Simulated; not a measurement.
# How SrI2 converges under other mixers and occupations

Aim: run SrI2 with the default SCF settings, then change one group of settings at a time and see what moves: the number of iterations, the state or the numbers. The cell (3 atoms) is SrI2 as a generated cell with substituted elements and displaced atoms (not relaxed).

Computed with an electronic-structure code (DFT PBE, PAW, plane waves, scalar-relativistic, unless a step's input says otherwise).

2 further runs of the same task are left out: 2 that didn't finish.

### Step 1. The starting structure

The structure is triclinic, space group P1 (No. 1). Conventional cell: a = 4.650 Å, b = 4.735 Å, c = 5.612 Å, α = 87.77°, β = 87.45°, γ = 61.63°. I (site symmetry 1) has 3 I at 2.54 to 2.92 Å as nearest neighbours. Sr (site symmetry 1) has 12 I at 3.68 to 4.17 Å as nearest neighbours.

Structure file:

```cif
data_structure
_symmetry_space_group_name_H-M 'P 1'
_symmetry_Int_Tables_number 1
_cell_length_a 4.8080
_cell_length_b 4.7346
_cell_length_c 5.6118
_cell_angle_alpha 92.233
_cell_angle_beta 90.265
_cell_angle_gamma 121.686
_cell_volume 108.57
loop_
_atom_site_label
_atom_site_type_symbol
_atom_site_fract_x
_atom_site_fract_y
_atom_site_fract_z
_atom_site_occupancy
I1 I 0.32980 0.64907 0.52380 1
I2 I 0.71056 0.33287 0.47595 1
Sr1 Sr 0.01883 0.00795 0.00801 1
```

Labels such as Sr3 number the atoms in the order of the input file.

After the default run come: direct minimisation; Anderson, β 0.02, history 12, no preconditioner; Fermi–Dirac width 0.001 eV, no switch to direct minimisation; iteration limit 15; tetrahedron occupations; cold smearing, width 0.05 eV.

The search for lower states is off throughout, and inputs that name a mixer don't switch to direct minimisation unless they say so. Spin polarisation is off.

### Step 2. Default SCF settings

The input, input.yaml:

```yaml
crystal:
  lattice:
    - [4.807759, -0.048805, -0.011812]
    - [-2.446146, 4.052587, -0.094606]
    - [-0.013493, -0.132586, 5.610204]
  atoms:
    - { symbol: I, position: [0.329797, 0.649065, 0.523795] }
    - { symbol: I, position: [0.710555, 0.332871, 0.475954] }
    - { symbol: Sr, position: [0.018829, 0.007948, 0.00801] }
hamiltonian:
  xc: pbe
  pseudopotentials: { kind: paw }
basis:
  ecutwfc: 420
kpoints:
  mp_grid: { grid: [5, 5, 4] }
scf:
  occupations: { method: fermi_dirac, width: 0.1 }
  lower_state_search: "off"
output:
  forces: true
  stress: true
```

Run with:

```console
dft run input.yaml --threads 2 --pin off --max-ram 5120MiB --backend cpu --events-out ev --progress --plain --runs-dir out
```

The log of the run, shortened:

```text
[...]
Pseudopotentials: kind: paw
Pseudopotential: I, paw, valence charge 17, recommended cutoff 420 eV (normal), I.paw
Pseudopotential: Sr, paw, valence charge 10, recommended cutoff 420 eV (normal), Sr.paw
Functional definition: PBE
[...]
Crystal: 3 atoms, lattice volume = 108.574 Å³
Basis set: ecut = 420 eV, 2117 PW (Γ), exchange–correlation on 72×64×80 points (8 copies of the dense FFT grid, shifted against one another)
Bands: 26, of which v1, the nominal top of the filled ones, is band 22 counted from 1 (21 counted from 0)
Symmetry: 1 space group operations
Space group: P1 (ITA 1), of the structure as read, at distance tolerance 4.8e-5 Å
k-points: 51 of 100 (time reversal used)
[...]
SCF iter   1: F=—  HF=-18567.958745 eV  |F-HF|=—  |Δ(HF+E_count)|=         —  Δρ=2.28e-3  dr2=7.47e-3  ethr=1.77e-3  ⟨swp⟩=8.5  Hψ=7321  notcnv=0
[...]
SCF iter   8: F=-18567.959185 eV  HF=-18567.959185 eV  |F-HF|=3.43e-9  |Δ(HF+E_count)|=   1.41e-8  Δρ=3.16e-6  dr2=1.82e-8  ethr=2.27e-10  ⟨swp⟩=5.5  Hψ=5041  notcnv=0
[...]
SCF converged after 8 iterations
Free energy (F): -18567.959185 eV
[...]
E sigma→0 (E₀):  -18567.925223 eV
Entropy (-TS):   -0.067923 eV (-22.641 meV/atom)
Fermi energy:    9.613731 eV
[...]
--- Forces (eV/Å), atoms counted from 1 ---
  atom   1  I      3.08096958     0.58934061     0.96601542
  atom   2  I     -3.07303984    -0.59333187    -0.98696499
  atom   3  Sr    -0.00794567     0.00400795     0.02097857
[...]
--- Stress (GPa, compression-positive) ---
       28.211980       8.361325       1.142294
        8.361325      22.907233      -0.367236
        1.142294      -0.367236      -2.748079
  P = ⅓ Tr σ = 16.1237 GPa (161.237 kbar)
```

Wall time 7.2 s (2 threads of Arm Neoverse V1, shared host); peak memory 0.39 GiB.

The reference: 8 iterations with the default settings (MSR1 mixing, preconditioner Kerker); with no gap on the k-mesh.

### Step 3. Direct minimisation

input.yaml: that of step 2 with these lines changed.

```diff
@@ -19,2 +19,4 @@
   lower_state_search: "off"
+  algorithm: direct_min
+  max_iter: 150
 output:
```

Run with:

```console
dft run input.yaml --threads 2 --pin off --max-ram 5120MiB --backend cpu --events-out ev --progress --plain --runs-dir out
```

The log of the run, shortened:

```text
[... 11 lines as in an earlier run ...]
Bands: 27, of which v1, the nominal top of the filled ones, is band 22 counted from 1 (21 counted from 0)
[... 11 lines as in an earlier run ...]
SCF iter   1: F=—  HF=-18567.957865 eV  |F-HF|=—  |Δ(HF+E_count)|=         —  Δρ=2.27e-3  dr2=8.37e-3  ethr=1.77e-3  ⟨swp⟩=14.3  Hψ=7315  notcnv=0
[...]
SCF iter   6: F=-18567.959185 eV  HF=-18567.959185 eV  |F-HF|=2.93e-8  |Δ(HF+E_count)|=   2.79e-7  Δρ=4.98e-6  dr2=3.22e-8  ethr=1.49e-9  ⟨swp⟩=3.0  Hψ=3098  notcnv=0
[...]
SCF converged after 6 iterations
Stability not checked: this state was not tested for a lower state beside it, because a direct minimisation reached the state, and no test of it is asked (direct_minimisation; see scf.lower_state_search)
Free energy (F): -18567.959185 eV
[...]
E sigma→0 (E₀):  -18567.925225 eV
Entropy (-TS):   -0.067921 eV (-22.640 meV/atom)
Fermi energy:    9.613733 eV
[... 30 lines left out: energy terms, forces, stress, bands ...]
```

Run time: 21 s. Hardware: 2 threads of Arm Neoverse V1, shared host; peak memory 0.53 GiB.

6 iterations against 8; the same free energy.

### Step 4. Anderson, β 0.02, history 12, no preconditioner

input.yaml: that of step 3 with these lines changed.

```diff
@@ -19,4 +19,5 @@
   lower_state_search: "off"
-  algorithm: direct_min
-  max_iter: 150
+  algorithm: density_mixing
+  max_iter: 100
+  mixing: { algorithm: anderson, ndim: 12, beta: 0.02, preconditioner: none }
 output:
```

Run with:

```console
dft run input.yaml --threads 2 --pin off --max-ram 5120MiB --backend cpu --events-out ev --progress --plain --runs-dir out
```

The log of the run, shortened:

```text
[... 23 lines as in an earlier run ...]
SCF iter   1: F=—  HF=-18567.958745 eV  |F-HF|=—  |Δ(HF+E_count)|=         —  Δρ=2.28e-3  dr2=7.47e-3  ethr=1.77e-3  ⟨swp⟩=8.5  Hψ=7321  notcnv=0
[...]
SCF iter  14: F=-18567.959185 eV  HF=-18567.959185 eV  |F-HF|=9.60e-10  |Δ(HF+E_count)|=   1.49e-8  Δρ=4.63e-6  dr2=1.96e-8  ethr=2.27e-10  ⟨swp⟩=5.3  Hψ=4814  notcnv=0
[...]
SCF converged after 14 iterations
Stability not checked: this state was not tested for a lower state beside it, because the mixer in use, unlike msr1, does not test its closes by its own steps (another_mixer; see scf.mixing.algorithm and scf.lower_state_search)
Free energy (F): -18567.959185 eV
[...]
E sigma→0 (E₀):  -18567.925224 eV
Entropy (-TS):   -0.067923 eV (-22.641 meV/atom)
Fermi energy:    9.613752 eV
[... 25 lines left out: energy terms, forces, stress ...]
```

Run time: 9.8 s. Hardware: 2 threads of Arm Neoverse V1, shared host; peak memory 0.39 GiB.

It takes 14 iterations (default 8). Against the default run: the same free energy.

### Step 5. Fermi–Dirac width 0.001 eV, no switch to direct minimisation

input.yaml: that of step 4 with these lines changed.

```diff
@@ -17,3 +17,3 @@
 scf:
-  occupations: { method: fermi_dirac, width: 0.1 }
+  occupations: { method: fermi_dirac, width: 0.001 }
   lower_state_search: "off"
@@ -21,3 +21,3 @@
   max_iter: 100
-  mixing: { algorithm: anderson, ndim: 12, beta: 0.02, preconditioner: none }
+  mixing: {}
 output:
```

Run with:

```console
dft run input.yaml --threads 2 --pin off --max-ram 5120MiB --backend cpu --events-out ev --progress --plain --runs-dir out
```

The log of the run, shortened:

```text
[... 23 lines as in an earlier run ...]
SCF iter   1: F=—  HF=-18567.923352 eV  |F-HF|=—  |Δ(HF+E_count)|=         —  Δρ=2.26e-3  dr2=5.80e-3  ethr=1.77e-3  ⟨swp⟩=9.9  Hψ=7828  notcnv=0
[...]
SCF iter  10: F=-18567.924125 eV  HF=-18567.924125 eV  |F-HF|=7.31e-10  |Δ(HF+E_count)|=   1.94e-8  Δρ=7.69e-7  dr2=9.17e-10  ethr=2.23e-10  ⟨swp⟩=3.1  Hψ=4856  notcnv=0
[...]
SCF converged after 10 iterations
Free energy (F): -18567.924125 eV
[...]
E sigma→0 (E₀):  -18567.924104 eV
Entropy (-TS):   -0.000043 eV (-0.014 meV/atom)
Fermi energy:    9.618383 eV
[...]
--- Forces (eV/Å), atoms counted from 1 ---
  atom   1  I      2.98163666     0.58263993     0.99358511
  atom   2  I     -2.97318582    -0.58782975    -1.01673415
  atom   3  Sr    -0.00844913     0.00518688     0.02315814
[...]
--- Stress (GPa, compression-positive) ---
       28.350785       8.455304       1.240838
        8.455304      22.985970      -0.351519
        1.240838      -0.351519      -2.948835
  P = ⅓ Tr σ = 16.1293 GPa (161.293 kbar)
```

Wall time 9.5 s (2 threads of Arm Neoverse V1, shared host); peak memory 0.39 GiB.

It takes 10 iterations (default 8). Against the default run: free energy shifted by +11.7 meV/atom, zero-width estimate shifted by +0.4 meV/atom, forces change by up to 0.104 eV/Å.

### Step 6. Iteration limit 15

input.yaml: that of step 5 with these lines changed.

```diff
@@ -17,7 +17,5 @@
 scf:
-  occupations: { method: fermi_dirac, width: 0.001 }
+  occupations: { method: fermi_dirac, width: 0.1 }
   lower_state_search: "off"
-  algorithm: density_mixing
-  max_iter: 100
-  mixing: {}
+  max_iter: 15
 output:
```

Run with:

```console
dft run input.yaml --threads 2 --pin off --max-ram 5120MiB --backend cpu --events-out ev --progress --plain --runs-dir out
```

The log of the run, shortened:

```text
[... 23 lines as in an earlier run ...]
SCF iter   1: F=—  HF=-18567.958745 eV  |F-HF|=—  |Δ(HF+E_count)|=         —  Δρ=2.28e-3  dr2=7.47e-3  ethr=1.77e-3  ⟨swp⟩=8.5  Hψ=7321  notcnv=0
[...]
SCF iter   8: F=-18567.959185 eV  HF=-18567.959185 eV  |F-HF|=3.43e-9  |Δ(HF+E_count)|=   1.41e-8  Δρ=3.16e-6  dr2=1.82e-8  ethr=2.27e-10  ⟨swp⟩=5.5  Hψ=5041  notcnv=0
[...]
SCF converged after 8 iterations
Free energy (F): -18567.959185 eV
[...]
E sigma→0 (E₀):  -18567.925223 eV
Entropy (-TS):   -0.067923 eV (-22.641 meV/atom)
Fermi energy:    9.613731 eV
[... 25 lines left out: energy terms, forces, stress ...]
```

Run time: 7.3 s. Hardware: 2 threads of Arm Neoverse V1, shared host; peak memory 0.39 GiB.

The count stays at 8. Against the default run: the same free energy.

### Step 7. Tetrahedron occupations

input.yaml: that of step 6 with these lines changed.

```diff
@@ -17,5 +17,5 @@
 scf:
-  occupations: { method: fermi_dirac, width: 0.1 }
+  occupations: { method: tetrahedron }
   lower_state_search: "off"
-  max_iter: 15
+  max_iter: 100
 output:
```

Run with:

```console
dft run input.yaml --threads 2 --pin off --max-ram 5120MiB --backend cpu --events-out ev --progress --plain --runs-dir out
```

The log of the run:

```text
Warning: output.forces, output.stress, relax.cell or npt_langevin: where a Kohn–Sham band that disperses or a degenerate level is filled in part under the method tetrahedron, the forces or the stress that this run publishes need not agree with its energy (scf.occupations.method in the input reference, under Limitations); prefer a smearing scheme for the forces or the stress
band count auto-derived: 28 (N_el = 44.0; filled up to band 22; 27 by the electrons, moments and atoms)
[... 11 lines as in an earlier run ...]
Bands: 28, of which v1, the nominal top of the filled ones, is band 22 counted from 1 (21 counted from 0)
[... 11 lines as in an earlier run ...]
SCF iter   1: F=—  HF=-18567.921496 eV  |F-HF|=—  |Δ(HF+E_count)|=         —  Δρ=2.28e-3  dr2=6.73e-3  ethr=1.77e-3  ⟨swp⟩=9.4  Hψ=8361  notcnv=0
preconditioner: auto → Kerker (q_TF=auto, 2.347 Å⁻¹)  [metal: no gap  n_scr=22 (ndim 8)  ℏωp=12.5 eV  f_vac=0.000]
SCF iter   2: F=—  HF=-18567.921902 eV  |F-HF|=—  |Δ(HF+E_count)|=   4.06e-4  Δρ=1.48e-3  dr2=3.76e-3  ethr=1.53e-5  ⟨swp⟩=3.8  Hψ=3579  notcnv=0  defer=50
SCF iter   3: F=—  HF=-18567.921815 eV  |F-HF|=—  |Δ(HF+E_count)|=   8.72e-5  Δρ=5.56e-4  dr2=5.59e-4  ethr=8.55e-6  ⟨swp⟩=4.0  Hψ=2726  notcnv=0  defer=50
SCF iter   4: F=—  HF=-18567.921734 eV  |F-HF|=—  |Δ(HF+E_count)|=   8.13e-5  Δρ=3.06e-4  dr2=1.83e-4  ethr=1.27e-6  ⟨swp⟩=3.7  Hψ=2767  notcnv=0  defer=50
SCF iter   5: F=—  HF=-18567.921814 eV  |F-HF|=—  |Δ(HF+E_count)|=   8.04e-5  Δρ=7.92e-5  dr2=1.31e-5  ethr=4.15e-7  ⟨swp⟩=4.5  Hψ=2878  notcnv=0  defer=50
SCF iter   6: F=—  HF=-18567.921830 eV  |F-HF|=—  |Δ(HF+E_count)|=   1.58e-5  Δρ=3.24e-5  dr2=2.30e-6  ethr=2.97e-8  ⟨swp⟩=3.7  Hψ=2386  notcnv=0  defer=50
SCF iter   7: F=—  HF=-18567.921822 eV  |F-HF|=—  |Δ(HF+E_count)|=   7.37e-6  Δρ=9.74e-6  dr2=2.25e-7  ethr=5.23e-9  ⟨swp⟩=2.7  Hψ=1917  notcnv=0  defer=50
SCF iter   8: F=-18567.921820 eV  HF=-18567.921820 eV  |F-HF|=2.95e-9  |Δ(HF+E_count)|=   2.77e-6  Δρ=3.28e-6  dr2=1.83e-8  ethr=2.27e-10  ⟨swp⟩=8.7  Hψ=5960  notcnv=0
the band table was not solved further: it holds the bands as the self-consistency loop left them (on a frozen-density pass, as that pass's own solve left them): under tetrahedron occupations the density rests on a record of the degenerate levels that were filled as one, which a solve that changes the bands would l [...]
SCF 1 converged in 8 iterations: F = -18567.921820 eV  dr2 = 1.83e-8
SCF converged after 8 iterations
Stability not checked: this state was not tested for a lower state beside it, because cold or Methfessel-Paxton smearing, or corrected tetrahedra, fill the levels in a way that the test cannot read (fill_not_monotonic; see scf.lower_state_search)
Free energy (F): -18567.921820 eV
Harris-Foulkes:  -18567.921820 eV  (|F-HF|=2.95e-9)
Internal energy: -18567.920621 eV  (E = F + TS)
E sigma→0 (E₀):  -18567.921820 eV
Entropy (-TS):   -0.001199 eV (-0.400 meV/atom)
Fermi energy:    9.606014 eV
--- Per-component energies (eV) ---
  E_band       = -815.258670
  E_kinetic    = 631.867945
  E_local      = -5177.426583  (includes V_loc(G=0)·N_el)
  E_nonlocal   = 18.359224
  E_hartree    = 2501.213481
  E_xc         = -433.651603
  E_vxc        = -424.752009  (∫ρ·V_xc dr)
  E_paw        = -12322.878462  (= ΣΔE_a)
  E_vpaw       = -865.735068  (= ΣTr[D̂ρ^β])
  E_aug_tail   = -0.000013  (compensation charges beyond the density's cutoff)
  E_ewald      = -3785.404611
  E_smearing   = -0.001199  (= −TS)
  E_closure    = 0.000000  (closes the sum)
  Σ components = -18567.921820   (vs F -18567.921820, Δ=0.00e0)
--- Forces (eV/Å), atoms counted from 1 ---
  atom   1  I      3.15019747     0.64499626     0.94868402
  atom   2  I     -3.14145214    -0.65080315    -0.97147072
  atom   3  Sr    -0.00876525     0.00582276     0.02283030
  max |Σ_I F_I| component: 4.36e-5 eV/Å
--- Stress (GPa, compression-positive) ---
       28.200376       8.271723       1.155511
        8.271722      23.016083      -0.376667
        1.155512      -0.376667      -2.873036
  P = ⅓ Tr σ = 16.1145 GPa (161.145 kbar)
--- Band table (eV; the first three rows and the last of 51) ---
  k-point 0: bands = ["-37.3566", "-37.2432", "-37.2341", "-37.2237", "-37.1793", "-37.1773", "-37.1165", "-37.1048", "-37.0938", "-37.0795", "-27.8407", "-9.8127", "-9.7753", "-9.7633", "-7.5487", "-2.1141", "1.9335", "3.3230", "3.4911", "6.3462", "6.9654", "8.1117", "8.2085", "10.5747", "11.4148", "11.6212", "11.7782", "12.0148"]
  k-point 1: bands = ["-37.3566", "-37.2432", "-37.2341", "-37.2237", "-37.1793", "-37.1773", "-37.1165", "-37.1048", "-37.0938", "-37.0795", "-27.8407", "-9.8315", "-9.7749", "-9.7630", "-7.5109", "-2.1146", "1.9467", "2.9761", "3.5118", "6.2656", "7.2628", "7.9724", "8.7418", "10.9758", "11.0020", "11.2671", "12.2677", "12.5460"]
  k-point 2: bands = ["-37.3566", "-37.2432", "-37.2341", "-37.2237", "-37.1793", "-37.1773", "-37.1164", "-37.1048", "-37.0938", "-37.0795", "-27.8406", "-9.8498", "-9.7746", "-9.7627", "-7.4733", "-2.1154", "1.9606", "2.6973", "3.5316", "6.1903", "7.3109", "7.8496", "9.7472", "10.6959", "10.9562", "12.0557", "12.7416", "13.1579"]
  k-point 50: bands = ["-37.3670", "-37.2707", "-37.2406", "-37.1938", "-37.1805", "-37.1651", "-37.1137", "-37.1005", "-37.0940", "-37.0823", "-27.8391", "-9.8183", "-9.8042", "-9.7813", "-6.8121", "-4.0900", "1.8984", "3.4082", "4.8225", "5.7480", "7.5894", "9.1890", "9.7154", "10.9421", "11.3613", "11.9878", "12.3416", "12.6031"]
```

Wall time 8.7 s (2 threads of Arm Neoverse V1, shared host); peak memory 0.39 GiB.

8 iterations, as in the default run; free energy shifted by +12.5 meV/atom, zero-width estimate shifted by +1.1 meV/atom, forces change by up to 0.091 eV/Å.

### Step 8. Cold smearing, width 0.05 eV

input.yaml: that of step 7 with these lines changed.

```diff
@@ -17,3 +17,3 @@
 scf:
-  occupations: { method: tetrahedron }
+  occupations: { method: cold, width: 0.05 }
   lower_state_search: "off"
```

Run with:

```console
dft run input.yaml --threads 2 --pin off --max-ram 5120MiB --backend cpu --events-out ev --progress --plain --runs-dir out
```

The log of the run, shortened:

```text
[... 23 lines as in an earlier run ...]
SCF iter   1: F=—  HF=-18567.923553 eV  |F-HF|=—  |Δ(HF+E_count)|=         —  Δρ=2.23e-3  dr2=5.37e-3  ethr=1.77e-3  ⟨swp⟩=9.2  Hψ=7594  notcnv=0
[...]
SCF iter   8: F=-18567.924425 eV  HF=-18567.924425 eV  |F-HF|=2.68e-9  |Δ(HF+E_count)|=   1.24e-8  S|Δr|=    0.00e0  Δρ=2.08e-6  dr2=8.58e-9  ethr=2.27e-10  ⟨swp⟩=5.2  Hψ=4882  notcnv=0
[...]
SCF converged after 8 iterations
[... 1 line as in an earlier run ...]
Free energy (F): -18567.924425 eV
[...]
E sigma→0 (E₀):  -18567.924260 eV
Entropy (-TS):   -0.000494 eV (-0.165 meV/atom)
Fermi energy:    9.622916 eV
[...]
--- Forces (eV/Å), atoms counted from 1 ---
  atom   1  I      2.98061275     0.59205370     0.98607458
  atom   2  I     -2.97265196    -0.59737682    -1.00911941
  atom   3  Sr    -0.00796076     0.00532193     0.02307367
[...]
--- Stress (GPa, compression-positive) ---
       28.341176       8.498744       1.250054
        8.498744      23.004286      -0.343175
        1.250054      -0.343175      -2.917081
  P = ⅓ Tr σ = 16.1428 GPa (161.428 kbar)
```

Run time: 7.5 s. Hardware: 2 threads of Arm Neoverse V1, shared host; peak memory 0.39 GiB.

The count stays at 8. Against the default run: free energy shifted by +11.6 meV/atom, zero-width estimate shifted by +0.3 meV/atom, forces change by up to 0.103 eV/Å.

### Step 9. Comparison

| step | settings | iterations | time | against the default run |
| --- | --- | --- | --- | --- |
| 2 | default SCF settings | 8 | 7.2 s | reference |
| 3 | direct minimisation | 6 | 21 s | the same free energy |
| 4 | Anderson, β 0.02, history 12, no preconditioner | 14 | 9.8 s | the same free energy |
| 5 | Fermi–Dirac width 0.001 eV, no switch to direct minimisation | 10 | 9.5 s | free energy shifted by +11.7 meV/atom, zero-width estimate shifted by +0.4 meV/atom, forces change by up to 0.104 eV/Å |
| 6 | iteration limit 15 | 8 | 7.3 s | the same free energy |
| 7 | tetrahedron occupations | 8 | 8.7 s | free energy shifted by +12.5 meV/atom, zero-width estimate shifted by +1.1 meV/atom, forces change by up to 0.091 eV/Å |
| 8 | cold smearing, width 0.05 eV | 8 | 7.5 s | free energy shifted by +11.6 meV/atom, zero-width estimate shifted by +0.3 meV/atom, forces change by up to 0.103 eV/Å |

Decimal logarithm of the largest residual (eV) by iteration, counted through all cycles of a run:

```
iteration  step 2  step 3  step 4  step 5  step 6  step 7  step 8
        1    -2.1    -2.1    -2.1    -2.2    -2.1    -2.2    -2.3
        2    -2.4    -3.0    -2.1    -2.6    -2.4    -2.4    -2.6
        3    -3.4    -3.8    -2.1    -3.0    -3.4    -3.3    -3.5
        4    -3.9    -4.9    -2.8    -3.7    -3.9    -3.7    -4.1
        5    -4.9    -6.0    -2.6    -3.7    -4.9    -4.9    -5.1
        6    -5.8    -7.5    -3.8    -4.0    -5.8    -5.6    -6.1
        7    -6.8       -    -4.0    -5.0    -6.8    -6.6    -6.9
        8    -7.7       -    -5.0    -7.0    -7.7    -7.7    -8.1
        9       -       -    -5.2    -6.9       -       -       -
       10       -       -    -5.8    -9.0       -       -       -
       12       -       -    -6.4       -       -       -       -
       13       -       -    -7.0       -       -       -       -
       14       -       -    -7.7       -       -       -       -
```

### Step 10. Results

| quantity | value |
| --- | --- |
| default run | 8 iterations, with no gap on the k-mesh |
| fewest iterations to that state among the runs shown (an iteration of direct minimisation costs more) | 6 (direct minimisation) |
| most iterations to it | 14 (Anderson, β 0.02, history 12, no preconditioner) |
| runs that end in another state, among changes of path alone | 0 |
| largest shift of the free energy by occupations, cutoff, mesh or field | +12.5 meV/atom (tetrahedron occupations) |

What this shows: The default and the runs that change only the path, 4 in all, end in one state, in 6 to 14 iterations. Occupations, cutoff, mesh and fields change the problem that is solved, not just the path; the largest shift here is that of “tetrahedron occupations”. Other settings tried on this cell gave no result: mesh with a zero (input refused); linear mixing, β 0.9, no preconditioner (cut off at the time limit after 23 iterations, diverges); Anderson, β 3.0, history 8 (input refused); negative smearing width (input refused). Counts include iterations that the program adds to test a close, so a difference of one or two ranks nothing. The starting density is a sum of atomic densities corrected by a trained network, so it is already close to self-consistency.
